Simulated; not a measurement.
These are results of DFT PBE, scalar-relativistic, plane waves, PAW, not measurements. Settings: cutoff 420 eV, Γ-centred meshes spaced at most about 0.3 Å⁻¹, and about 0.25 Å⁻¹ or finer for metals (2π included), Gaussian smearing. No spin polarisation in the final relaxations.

All energies are static (0 K, no zero-point motion).

Two forms of InS4 were relaxed alike.

A.

```yaml
crystal:
  lattice:
    - [0.00000, 4.74952, 4.74952]
    - [4.74952, 0.00000, 4.74952]
    - [4.74952, 4.74952, 0.00000]
  atoms:
    - { symbol: In, position: [0.75000, 0.75000, 0.75000] }
    - { symbol: S, position: [0.20579, 0.59807, 0.59807] }
    - { symbol: S, position: [0.59807, 0.20579, 0.59807] }
    - { symbol: S, position: [0.59807, 0.59807, 0.20579] }
    - { symbol: S, position: [0.59807, 0.59807, 0.59807] }
```

B.

```yaml
crystal:
  lattice:
    - [-3.06913, 3.06913, 3.06913]
    - [3.06913, -3.06913, 3.06913]
    - [3.06913, 3.06913, -3.06913]
  atoms:
    - { symbol: In, position: [0.00000, 0.00000, 0.00000] }
    - { symbol: S, position: [0.48209, 0.48209, 0.48209] }
    - { symbol: S, position: [0.51791, 0.00000, 0.00000] }
    - { symbol: S, position: [0.00000, 0.00000, 0.51791] }
    - { symbol: S, position: [0.00000, 0.51791, 0.00000] }
```

Question: Which would you expect to be lower, and how large is the difference?

Answer: B is lower, by 125 meV/atom. A has space group F-43m (No. 216), 42.9 Å³/atom and no gap on its mesh; B has space group I-43m (No. 217), 23.1 Å³/atom and no gap. Counting S atoms around In (those within 1.25 times the shortest such distance or 1.15 times the sum of covalent radii), A has In 4 and B has In 8. The denser one is the lower, and pressure would at first widen the difference. Even the lower one lies +0.68 eV/atom against the reference forms of the elements (uncorrected), so neither is stable at this level. Both come from invented guesses. A third cell relaxed alike, in I4/m, lies 0.53 eV/atom below the lower of the two.

In F-43m, I-43m an odd number of electrons in the primitive cell allows no gap without spin; a larger cell or a magnetic state could open one. A magnetic state wasn't ruled out in cells without spin, among them F-43m, I-43m. Cells relaxed within their symmetry can be saddle points.

Timing: 3 of the runs behind this (PBE cell relaxation; inputs of 5 atoms) took 30 s to 1.8 min of wall time each, on one thread of Arm Neoverse V2. Launch command: `dft run input.yaml --threads 1 --pin off --max-ram 2560MiB --backend cpu --events-out ev --progress --plain --runs-dir out`. The hosts were shared, and the program was a development build.
